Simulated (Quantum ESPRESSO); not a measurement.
# CdBr2 (Ibam) in Quantum ESPRESSO: band structure with rev-vdW-DF2

Aim: the band structure of CdBr2 with rev-vdW-DF2.

All numbers are computed with Quantum ESPRESSO 7.5; they aren't measurements. Logs are shortened: lines on timing, memory, paths and dates and some standing lists are left out, and cuts for length are marked.

## Step 1: Starting point

It takes space group Ibam (No. 72, orthorhombic). Conventional cell: a = 6.346 Å, b = 10.887 Å, c = 6.333 Å, α = 90.00°, β = 90.00°, γ = 90.00°. Around Cd (site symmetry 222) lie 4 Br at 2.43 Å. Around Br (site symmetry m) lie 2 Cd at 2.43 Å.

The cell was built by a generator and needn't be a form met in nature.

## Step 2: Band structure, rev-vdW-DF2

pw.in

```
&CONTROL
  calculation = 'scf'
  prefix = 'pwscf'
  outdir = './tmp'
  pseudo_dir = './pseudo'
  tprnfor = .true.
  tstress = .true.
  disk_io = 'low'
/
&SYSTEM
  ibrav = 0
  nat = 6
  ntyp = 2
  ecutwfc = 60
  ecutrho = 480
  nbnd = 36
  input_dft = 'vdw-df2-b86r'
  occupations = 'smearing'
  smearing = 'mv'
  degauss = 0.00734986
/
&ELECTRONS
  conv_thr = 1.2d-09
  electron_maxstep = 120
  mixing_beta = 0.5
/
ATOMIC_SPECIES
Cd   112.4140 Cd.pbe-dn-rrkjus_psl.0.3.1.UPF
Br    79.9040 br_pbe_v1.4.uspp.F.UPF
CELL_PARAMETERS angstrom
  -3.1731305300    5.4434813900    3.1662869200
   3.1731305300   -5.4434813900    3.1662869200
   3.1731305300    5.4434813900   -3.1662869200
ATOMIC_POSITIONS crystal
Cd     0.7500000000    0.7500000000    0.0000000000
Cd     0.2500000000    0.2500000000    0.0000000000
Br     0.1181999900    0.2088000000    0.3269999900
Br     0.8818000100    0.7912000000    0.6730000100
Br     0.6181999900    0.2912000000    0.9093999900
Br     0.3818000100    0.7088000000    0.0906000100
K_POINTS automatic
4 4 4 0 0 0
```

pp_density.in

```
&INPUTPP
  prefix = 'pwscf'
  outdir = './tmp'
  filplot = 'density.dat'
  plot_num = 0
/
&PLOT
  nfile = 1
  filepp(1) = 'density.dat'
  iflag = 3
  output_format = 6
  fileout = 'density.cube'
/
```

pp_potential.in

```
&INPUTPP
  prefix = 'pwscf'
  outdir = './tmp'
  filplot = 'potential.dat'
  plot_num = 11
/
&PLOT
  nfile = 1
  filepp(1) = 'potential.dat'
  iflag = 3
  output_format = 6
  fileout = 'potential.cube'
/
```

bands.in

```
&CONTROL
  calculation = 'bands'
  prefix = 'pwscf'
  outdir = './tmp'
  pseudo_dir = './pseudo'
  disk_io = 'low'
  verbosity = 'high'
/
&SYSTEM
  ibrav = 0
  nat = 6
  ntyp = 2
  ecutwfc = 60
  ecutrho = 480
  nbnd = 36
  input_dft = 'vdw-df2-b86r'
  occupations = 'smearing'
  smearing = 'mv'
  degauss = 0.00734986
/
&ELECTRONS
  conv_thr = 1d-08
  electron_maxstep = 120
  mixing_beta = 0.5
  diago_full_acc = .true.
/
ATOMIC_SPECIES
Cd   112.4140 Cd.pbe-dn-rrkjus_psl.0.3.1.UPF
Br    79.9040 br_pbe_v1.4.uspp.F.UPF
CELL_PARAMETERS angstrom
  -3.1731305300    5.4434813900    3.1662869200
   3.1731305300   -5.4434813900    3.1662869200
   3.1731305300    5.4434813900   -3.1662869200
ATOMIC_POSITIONS crystal
Cd     0.7500000000    0.7500000000    0.0000000000
Cd     0.2500000000    0.2500000000    0.0000000000
Br     0.1181999900    0.2088000000    0.3269999900
Br     0.8818000100    0.7912000000    0.6730000100
Br     0.6181999900    0.2912000000    0.9093999900
Br     0.3818000100    0.7088000000    0.0906000100
K_POINTS crystal
60
 0.0000000000  0.0000000000  0.0000000000 1
 0.0557639623  0.0557639623 -0.0557639623 1
 0.1115279246  0.1115279246 -0.1115279246 1
 0.1672918869  0.1672918869 -0.1672918869 1
 0.2230558491  0.2230558491 -0.2230558491 1
 0.2788198114  0.2788198114 -0.2788198114 1
 0.3345837737  0.3345837737 -0.3345837737 1
 0.2795670429  0.3896005046 -0.2795670429 1
 0.2245503120  0.4446172354 -0.2245503120 1
 0.1695335812  0.4996339663 -0.1695335812 1
 0.0847667906  0.4998169831 -0.0847667906 1
 0.0000000000  0.5000000000  0.0000000000 1
 0.1250000000  0.3750000000  0.1250000000 1
 0.2500000000  0.2500000000  0.2500000000 1
 0.3000000000  0.2000000000  0.2000000000 1
 0.3500000000  0.1500000000  0.1500000000 1
 0.4000000000  0.1000000000  0.1000000000 1
 0.4500000000  0.0500000000  0.0500000000 1
 0.5000000000  0.0000000000  0.0000000000 1
 0.5551387421 -0.1115279246  0.1115279246 1
 0.6102774842 -0.2230558491  0.2230558491 1
 0.6654162263 -0.3345837737  0.3345837737 1
 0.6102774842 -0.3897225158  0.3897225158 1
 0.5551387421 -0.4448612579  0.4448612579 1
 0.5000000000 -0.5000000000  0.5000000000 1
 0.4285714286 -0.4285714286  0.4285714286 1
 0.3571428571 -0.3571428571  0.3571428571 1
 0.2857142857 -0.2857142857  0.2857142857 1
 0.2142857143 -0.2142857143  0.2142857143 1
 0.1428571429 -0.1428571429  0.1428571429 1
 0.0714285714 -0.0714285714  0.0714285714 1
 0.0000000000  0.0000000000  0.0000000000 1
-0.0418687259  0.0418687259  0.0418687259 1
-0.0837374519  0.0837374519  0.0837374519 1
-0.1256061778  0.1256061778  0.1256061778 1
-0.1674749037  0.1674749037  0.1674749037 1
-0.2093436297  0.2093436297  0.2093436297 1
-0.2512123556  0.2512123556  0.2512123556 1
-0.2930810815  0.2930810815  0.2930810815 1
-0.3349498075  0.3349498075  0.3349498075 1
-0.2512123556  0.2512123556  0.3762123556 1
-0.1674749037  0.1674749037  0.4174749037 1
-0.0837374519  0.0837374519  0.4587374519 1
 0.0000000000  0.0000000000  0.5000000000 1
 0.0416666667  0.0416666667  0.4583333333 1
 0.0833333333  0.0833333333  0.4166666667 1
 0.1250000000  0.1250000000  0.3750000000 1
 0.1666666667  0.1666666667  0.3333333333 1
 0.2083333333  0.2083333333  0.2916666667 1
 0.2500000000  0.2500000000  0.2500000000 1
-0.1695335812  0.5003660337  0.1695335812 1
-0.2108876378  0.4590119772  0.2108876378 1
-0.2522416943  0.4176579206  0.2522416943 1
-0.2935957509  0.3763038640  0.2935957509 1
-0.3349498075  0.3349498075  0.3349498075 1
 0.3349498075 -0.3349498075  0.6650501925 1
 0.3762123556 -0.3762123556  0.6237876444 1
 0.4174749037 -0.4174749037  0.5825250963 1
 0.4587374519 -0.4587374519  0.5412625481 1
 0.5000000000 -0.5000000000  0.5000000000 1
```

Potentials or basis: SSSP 1.3 efficiency PBE.

Started as:

```bash
> OMP_NUM_THREADS=1 pw.x -in pw.in > pw.out
> OMP_NUM_THREADS=1 pp.x -in pp_density.in > pp_density.out
> OMP_NUM_THREADS=1 pp.x -in pp_potential.in > pp_potential.out
> OMP_NUM_THREADS=1 pw.x -in bands.in > bands.out
```

pw.out:

```text
This program is part of the open-source Quantum ESPRESSO suite
     for quantum simulation of materials; please cite
         "P. Giannozzi et al., J. Phys.:Condens. Matter 21 395502 (2009);
         "P. Giannozzi et al., J. Phys.:Condens. Matter 29 465901 (2017);
         "P. Giannozzi et al., J. Chem. Phys. 152 154105 (2020);
     in publications or presentations arising from this work. More details at

     file Cd.pbe-dn-rrkjus_psl.0.3.1.UPF: wavefunction(s)  4D renormalized

     IMPORTANT: XC functional enforced from input :
     Exchange-correlation= VDW-DF2-B86R
                           (   1   4  26   0   2   0   0)
     Any further DFT definition will be discarded
     Please, verify this is what you really want

     Message from routine setup:
     using ibrav=0 with symmetry is DISCOURAGED, use correct ibrav instead

     G-vector sticks info
     --------------------
     sticks:   dense  smooth     PW     G-vecs:    dense   smooth      PW
     Sum        5447    2719    829               262155    92683   15563

     Using Slab Decomposition

     bravais-lattice index     =            0
     lattice parameter (alat)  =      13.3257  a.u.
     unit-cell volume          =    1476.2895 (a.u.)^3
     number of atoms/cell      =            6
     number of atomic types    =            2
     number of electrons       =        52.00
     number of Kohn-Sham states=           36
     kinetic-energy cutoff     =      60.0000  Ry
     charge density cutoff     =     480.0000  Ry
     scf convergence threshold =      1.2E-09
     mixing beta               =       0.5000
     number of iterations used =            8  plain     mixing
     Exchange-correlation= VDW-DF2-B86R
                           (   1   4  26   0   2   0   0)

     celldm(1)=  13.325667  celldm(2)=   0.000000  celldm(3)=   0.000000
     celldm(4)=   0.000000  celldm(5)=   0.000000  celldm(6)=   0.000000

     crystal axes: (cart. coord. in units of alat)
               a(1) = (  -0.449985   0.771945   0.449014 )
               a(2) = (   0.449985  -0.771945   0.449014 )
               a(3) = (   0.449985   0.771945  -0.449014 )

     reciprocal axes: (cart. coord. in units 2 pi/alat)
               b(1) = (  0.000000  0.647714  1.113550 )
               b(2) = (  1.111149  0.000000  1.113550 )
               b(3) = (  1.111149  0.647714  0.000000 )

     PseudoPot. # 1 for Cd read from file:
     Cd.pbe-dn-rrkjus_psl.0.3.1.UPF
     Pseudo is Ultrasoft + core correction, Zval = 12.0
     Generated using "atomic" code by A. Dal Corso  v.5.0.99 svn rev. 10869
     Using radial grid of 1239 points,  6 beta functions with:
                l(1) =   0
                l(2) =   0
                l(3) =   1
                l(4) =   1
                l(5) =   2
                l(6) =   2
     Q(r) pseudized with 0 coefficients

     PseudoPot. # 2 for Br read from file:
     br_pbe_v1.4.uspp.F.UPF
     Pseudo is Ultrasoft + core correction, Zval =  7.0
     Generated by new atomic code, or converted to UPF format
     Using radial grid of  879 points,  6 beta functions with:
                l(1) =   0
                l(2) =   0
                l(3) =   1
                l(4) =   1
                l(5) =   2
                l(6) =   2
     Q(r) pseudized with  8 coefficients,  rinner =    1.100   1.100   1.100
                                                       1.100   1.100

     atomic species   valence    mass     pseudopotential
     Cd               12.00   112.41400     Cd( 1.00)
     Br                7.00    79.90400     Br( 1.00)

[... 73 lines left out ...]

     Starting wfcs are   34 randomized atomic wfcs +    2 random wfcs

     Self-consistent Calculation

     iteration #  1     ecut=    60.00 Ry     beta= 0.50
     Davidson diagonalization with overlap
     ethr =  1.00E-02,  avg # of iterations =  5.4

     Threshold (ethr) on eigenvalues was too large:
     Diagonalizing with lowered threshold

     Davidson diagonalization with overlap
     ethr =  1.90E-04,  avg # of iterations =  6.9

     total energy              =    -431.93550010 Ry
     estimated scf accuracy    <       0.10645817 Ry
[... 5 lines left out ...]
     total energy              =    -431.95589860 Ry
     estimated scf accuracy    <       0.00739708 Ry

     iteration #  3     ecut=    60.00 Ry     beta= 0.50
     Davidson diagonalization with overlap
     c_bands:  2 eigenvalues not converged
     ethr =  1.42E-05,  avg # of iterations =  9.9

     total energy              =    -431.95703450 Ry
     estimated scf accuracy    <       0.00104595 Ry

     iteration #  4     ecut=    60.00 Ry     beta= 0.50
     Davidson diagonalization with overlap
     ethr =  2.01E-06,  avg # of iterations =  5.2
[... 32 lines left out ...]
     iteration #  9     ecut=    60.00 Ry     beta= 0.50
     Davidson diagonalization with overlap
     ethr =  2.53E-12,  avg # of iterations =  4.9

     End of self-consistent calculation

          k = 0.0000 0.0000 0.0000 ( 11621 PWs)   bands (ev):

   -13.0410 -12.6536 -12.6351 -12.6051  -6.5351  -6.0963  -5.9739  -5.9617
    -5.9519  -5.9508  -5.8420  -5.6473  -5.5509  -5.4831  -2.4194  -2.3530
    -1.7475  -0.7122  -0.6523  -0.5941  -0.5757   0.1017   0.2649   0.7354
     1.0812   1.1289   4.5671   6.8096   6.8309   8.1792   8.8830   9.4503
     9.4674   9.6019   9.9554  10.1994
[... 35 lines left out ...]
   -12.9414 -12.7029 -12.6545 -12.6353  -6.3758  -6.1189  -6.1108  -6.0547
    -5.8345  -5.8190  -5.7991  -5.7351  -5.6728  -5.5746  -2.7454  -2.4708
    -1.2366  -1.0065  -0.9046  -0.0213   0.0866   0.2793   0.3502   0.4091
     0.7101   0.9368   5.7711   6.6698   7.4763   7.7265   7.9281   8.7045
     9.2356   9.3695   9.9775  10.1483

          k = 0.0000-0.1619 0.2784 ( 11602 PWs)   bands (ev):

   -12.9765 -12.6999 -12.6397 -12.6172  -6.3859  -6.1156  -6.1071  -6.0536
    -5.8182  -5.8125  -5.7962  -5.7304  -5.6712  -5.5741  -2.7515  -2.4325
    -1.2245  -0.9813  -0.9346  -0.1154   0.1049   0.1725   0.2403   0.3483
     0.9406   0.9424   5.3059   6.6390   7.3014   8.0204   8.3464   8.8590
     9.5075   9.5717   9.5801  10.1669

          k =-0.5556-0.0000-0.5568 ( 11568 PWs)   bands (ev):

   -12.8130 -12.8130 -12.6525 -12.6525  -6.1690  -6.1690  -6.0194  -6.0194
    -5.8890  -5.8890  -5.7587  -5.7587  -5.7352  -5.7352  -2.7437  -2.7437
    -1.3328  -1.3328  -0.1243  -0.1243   0.2621   0.2621   0.5876   0.5876
     0.6834   0.6834   6.2156   6.2156   7.5381   7.5381   8.5016   8.5016
     9.5028   9.5028   9.8333   9.8334

          k =-0.2778 0.1619-0.5568 ( 11578 PWs)   bands (ev):

   -12.8329 -12.8089 -12.6552 -12.6346  -6.1688  -6.1684  -6.0296  -6.0167
    -5.8902  -5.8883  -5.7580  -5.7531  -5.7424  -5.7344  -2.7472  -2.6633
    -1.3395  -1.2287  -0.2386  -0.0902   0.1877   0.3255   0.4215   0.5410
     0.6440   0.7539   6.3346   6.4266   7.2251   7.7711   8.3732   8.5655
     8.9450   9.0400   9.9693  10.1288
[... 27 lines left out ...]
   -12.9249 -12.7127 -12.6666 -12.6306  -6.3716  -6.1166  -6.1165  -6.0558
    -5.8389  -5.8262  -5.8091  -5.7505  -5.6745  -5.5758  -2.6936  -2.5016
    -1.1333  -0.9454  -0.7698  -0.0672   0.0999   0.2011   0.3135   0.4148
     0.7520   0.7758   6.0847   6.6038   7.3104   7.3819   7.4036   8.7234
     9.1326   9.4654   9.8134   9.9393

          k =-0.8334 0.0000-0.2784 ( 11598 PWs)   bands (ev):

   -12.9120 -12.7103 -12.6711 -12.6416  -6.3682  -6.1186  -6.1163  -6.0559
    -5.8399  -5.8337  -5.8030  -5.7462  -5.6739  -5.5755  -2.7111  -2.5061
    -1.2492  -0.8933  -0.8528  -0.0039   0.1545   0.1942   0.3812   0.4600
     0.7044   0.7819   6.2744   6.5391   7.2601   7.4452   7.7027   8.7700
     9.3010   9.3703   9.8618  10.0271
[... 11 lines left out ...]
   -12.9684 -12.6742 -12.6531 -12.6418  -6.5137  -6.1046  -6.0183  -5.9900
    -5.9705  -5.9501  -5.8358  -5.6461  -5.5649  -5.4902  -2.5422  -2.3633
    -1.6346  -0.5445  -0.5290  -0.3354  -0.3331   0.1100   0.4087   0.5425
     0.5558   0.9289   6.0154   6.6427   7.0272   7.3128   7.8527   9.1440
     9.1761   9.6357   9.9383  10.1386

          k =-0.5556 0.0000 0.0000 ( 11593 PWs)   bands (ev):

   -12.9775 -12.6707 -12.6572 -12.6317  -6.5164  -6.1032  -6.0036  -5.9833
    -5.9713  -5.9512  -5.8330  -5.6455  -5.5578  -5.4857  -2.4627  -2.3493
    -1.7644  -0.6264  -0.5792  -0.5268  -0.4731   0.2330   0.4875   0.5844
     0.7726   0.8359   5.8952   6.9319   7.5380   7.6533   8.5405   8.9287
     9.1035   9.4797   9.5837   9.8933

          k =-1.1111-0.6477-1.1136 ( 11522 PWs)   bands (ev):

   -12.9571 -12.6880 -12.6585 -12.6340  -6.5114  -6.1060  -6.0324  -5.9948
    -5.9696  -5.9491  -5.8403  -5.6468  -5.5719  -5.4948  -2.6130  -2.3805
    -1.5021  -0.3893  -0.3417  -0.2930  -0.2343   0.0118   0.3861   0.4347
     0.5179   0.7869   6.2577   6.3913   6.7439   7.0710   7.2170   8.8841
     9.0503   9.9248  10.2418  10.6568

     the Fermi energy is     2.0201 ev

!    total energy              =    -431.95715008 Ry
     estimated scf accuracy    <          8.9E-10 Ry
     smearing contrib. (-TS)   =       0.00000000 Ry
     internal energy E=F+TS    =    -431.95715008 Ry

     The total energy is F=E-TS. E is the sum of the following terms:
     one-electron contribution =    -211.99231710 Ry
     hartree contribution      =     136.60781008 Ry
     xc contribution           =    -190.54480887 Ry
     ewald contribution        =    -166.02783419 Ry

     convergence has been achieved in   9 iterations

     Forces acting on atoms (cartesian axes, Ry/au):

     atom    1 type  1   force =     0.00000000    0.00000000    0.00000000
     atom    2 type  1   force =     0.00000000    0.00000000    0.00000000
     atom    3 type  2   force =     0.08685614    0.08478809    0.00000000
     atom    4 type  2   force =    -0.08685614   -0.08478809    0.00000000
     atom    5 type  2   force =    -0.08685614    0.08478809    0.00000000
     atom    6 type  2   force =     0.08685614   -0.08478809    0.00000000

     Total force =     0.242759     Total SCF correction =     0.000027

     Computing stress (Cartesian axis) and pressure

          total   stress  (Ry/bohr**3)                   (kbar)     P=       96.19
   0.00053473   0.00000000   0.00000000           78.66        0.00        0.00
   0.00000000   0.00050536  -0.00000000            0.00       74.34       -0.00
   0.00000000   0.00000000   0.00092153            0.00        0.00      135.56

=------------------------------------------------------------------------------=
   JOB DONE.
=------------------------------------------------------------------------------=
```

It took 9.3 min on 1 thread of AMD EPYC 9R45 (Zen 5), shared host; peak memory 1.1 GiB.

What came out:

- Free energy: -5877.0764 eV
- Pressure: 9.6 GPa
- Largest force: 3.121 eV/Å
- Band gap on the k mesh: 3.44 eV, direct
- Band gap along the path: 3.44 eV, direct

Forces in eV/Å, atoms in the order of the input:
```
Cd   0.000  0.000  0.000
Cd   0.000  0.000  0.000
Br   2.233  2.180  0.000
Br  -2.233 -2.180  0.000
Br  -2.233  2.180  0.000
Br   2.233 -2.180  0.000
```

Levels at the corners of the path, in eV from the valence-band top:
| point | band 24 | band 25 | band 26 | band 27 | band 28 | band 29 |
| --- | --- | --- | --- | --- | --- | --- |
| Γ | -0.39 | -0.05 | 0.00 | 3.44 | 5.68 | 5.70 |
| X | -0.67 | -0.46 | -0.39 | 5.23 | 5.75 | 5.92 |
| L | -0.69 | -0.39 | -0.38 | 5.10 | 5.32 | 6.34 |
| T | -0.54 | -0.45 | -0.45 | 5.09 | 5.09 | 6.41 |
| W | -0.67 | -0.47 | -0.47 | 5.13 | 5.13 | 6.29 |
| R | -0.64 | -0.41 | -0.41 | 5.40 | 5.40 | 6.35 |
| X1 | -0.67 | -0.46 | -0.39 | 5.23 | 5.75 | 5.92 |
| Z | -0.69 | -0.61 | -0.34 | 5.13 | 5.26 | 5.62 |
| Γ | -0.39 | -0.05 | 0.00 | 3.44 | 5.68 | 5.70 |
| Y | -0.59 | -0.43 | -0.29 | 5.05 | 5.58 | 6.07 |
| S | -0.63 | -0.57 | -0.16 | 4.86 | 5.80 | 6.13 |
| W | -0.67 | -0.47 | -0.47 | 5.13 | 5.13 | 6.29 |
| L1 | -0.69 | -0.39 | -0.38 | 5.10 | 5.32 | 6.34 |
| Y | -0.59 | -0.43 | -0.29 | 5.05 | 5.58 | 6.07 |
| Y1 | -0.59 | -0.43 | -0.29 | 5.05 | 5.58 | 6.07 |
| Z | -0.69 | -0.61 | -0.34 | 5.13 | 5.26 | 5.62 |

Caveat: the potentials were made for another functional, which shifts forces and pressure; some levels on the path didn't converge; this smearing can shift energies of a crystal with a gap.

## Step 3: The reference run

An earlier run on the cell as given: functional PBE; potentials or basis SSSP 1.3 efficiency PBE; cutoff 816 eV; density cutoff 6531 eV; k mesh 6 × 6 × 6; occupations fermi-dirac, width 0.05 eV; no spin polarisation.

- Pressure: 10.5 GPa
- Largest force: 3.108 eV/Å
- Band gap on the k mesh: 3.65 eV, direct
